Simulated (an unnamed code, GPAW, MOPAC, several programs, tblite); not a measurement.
**Many methods on one cell: HgClI (Janus 1T monolayer)**

HgClI as a Janus 1T monolayer, relaxed with r2SCAN in the unnamed code, was computed with several methods. In-plane lattice: a = 4.160 Å, b = 4.160 Å, γ = 120.0°; thickness between the outer nuclei 3.15 Å. Around Hg lie 3 Cl at 2.76 Å and 3 I at 2.99 Å; around Cl lie 3 Hg at 2.76 Å; around I lie 3 Hg at 2.99 Å. (Calculated; spin-unpolarised; the phase may be known or hypothetical.)

```yaml
crystal:
  lattice:
    - [4.15954, 0.00000, 0.00000]
    - [-2.07977, 3.60227, 0.00000]
    - [0.00000, 0.00000, 29.83338]
  atoms:
    - { symbol: Hg, position: [0.00000, 0.00000, 0.30625] }
    - { symbol: Cl, position: [0.33333, 0.66667, 0.35218] }
    - { symbol: I, position: [0.66667, 0.33333, 0.24659] }
```
Two periodic directions, a and b.

Gaps and times are for a single point on this cell. Times are rough, from shared hosts (Arm Neoverse V1), and each method has its own mesh and cell size. PM6 (MOPAC), PM7 (MOPAC), GFN1-xTB (tblite), GFN2-xTB (tblite) treat a cluster of cells at its zone centre, which samples few k points: where these miss a band edge, the gap comes out too large for that reason alone. Gaps from k meshes are read at a limited set of points (mesh, symmetry points, PBE's band edges), so each method's own least gap may be somewhat smaller. xTB and the PM methods were fitted mostly to molecules, and can miss a solid's gap by electronvolts. Minimal bases can be far off for gaps. GLLB-SC's gap includes the derivative discontinuity. d marks a direct gap, i an indirect one (no mark: not told apart), a dash a value that wasn't computed or didn't pass its checks.

```csv
method,kind,gap (eV),atoms computed,processor time
PM6 (MOPAC),semi-empirical,7.33,27,-
GFN1-xTB (tblite),tight binding,4.26,27,-
GFN2-xTB (tblite),tight binding,3.17,27,-
PM7 (MOPAC),semi-empirical,7.31,27,-
light PBE (260 eV and a coarse mesh),light plane-wave,1.62 d,3,5.8 s
PBE/single zeta (GPAW),small basis,1.83 d,3,-
PBE,semilocal,1.61 d,3,32 s
r2SCAN,semilocal,1.95 i,3,75 s
GLLB-SC (GPAW),model potential,2.64,3,-
```

Against r2SCAN (1.95 eV) and with closed or daggered gaps left aside, the nearest gap at the points sampled is that of PBE/single zeta (GPAW) (-0.12 eV) and the farthest that of PM6 (MOPAC) (+5.38 eV). r2SCAN is only a yardstick of convenience: semilocal gaps usually lie below measured ones, which GLLB-SC and hybrids aim to mend.

Spin-orbit coupling is left out; in compounds of Pb, Bi, Tl or Hg it can lower a gap by up to about 1 eV, split its edges or invert the bands.
